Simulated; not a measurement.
A trial cell of Be2S3, before relaxation:

```cif
data_structure
_symmetry_space_group_name_H-M 'P 1'
_symmetry_Int_Tables_number 1
_cell_length_a 3.4400
_cell_length_b 3.4400
_cell_length_c 6.9000
_cell_angle_alpha 90.000
_cell_angle_beta 90.000
_cell_angle_gamma 90.000
_cell_volume 81.65
loop_
_atom_site_label
_atom_site_type_symbol
_atom_site_fract_x
_atom_site_fract_y
_atom_site_fract_z
_atom_site_occupancy
Be1 Be 0.50000 0.00000 0.82500 1
Be2 Be 0.00000 0.50000 0.17500 1
S1 S 0.50000 0.50000 0.65000 1
S2 S 0.50000 0.50000 0.35000 1
S3 S 0.00000 0.00000 0.00000 1
```

The calculation used DFT PBE, scalar-relativistic, plane waves, PAW. Cutoff 420 eV, Gaussian smearing, Γ-centred meshes. Cell and atoms relax first on a coarse mesh, the cell is then made exact in the group found at 0.06 to 0.08 Å, and last on a converged mesh; the steps can't lower the symmetry of their start. No spin polarisation.

A guess keeps its type if space group and coordination stay and the shape of the cell changes little (axis ratios within about 15 %, angles within 6°); the volume may change.

Task: Does it keep its structure type, or change into something else?

Result: It keeps its type. The symmetry stays P-4m2 (No. 115). The volume per atom grows by 2.6 %, from 16.3 to 16.7 Å³. The shortest distance goes from 2.07 Å (S–S) to 2.05 Å (S–S). The ratio c/a of the conventional cell changes by a factor of 0.93. Counting neighbours within 15 % of an atom's shortest distance, the start has Be 4, S 3/4 and the end Be 4, S 3/4.

Energies over the elements count from the elements' standard structures at the same level, with no fitted energy shifts.

Task: At what energy does it end?

Result: −0.615 eV/atom.

The last run used a 10×10×6 mesh (in the run's order of axes) for its 5-atom cell and Gaussian smearing of 0.01 eV. The reference form of S is held partly by dispersion forces, which this level lacks. A later test with randomly moved atoms led to a structure 33 meV/atom lower, so this end is a saddle point or a shallow minimum. Another cell of the same search, in C2, lies 34 meV/atom lower, so this cell isn't the stable form at this level.

In counts of neighbours, a slash parts the counts of unlike sites.

Timing: 3 of the runs behind this (PBE cell relaxation; inputs of 5 atoms) took 7.8 to 34 s of wall time each, on one thread of Intel Xeon Platinum 8488C (Sapphire Rapids). Launch command: `dft run input.yaml --threads 1 --pin off --max-ram 2560MiB --backend cpu --events-out ev --progress --plain --runs-dir out`. The hosts were shared, and the program was a development build.
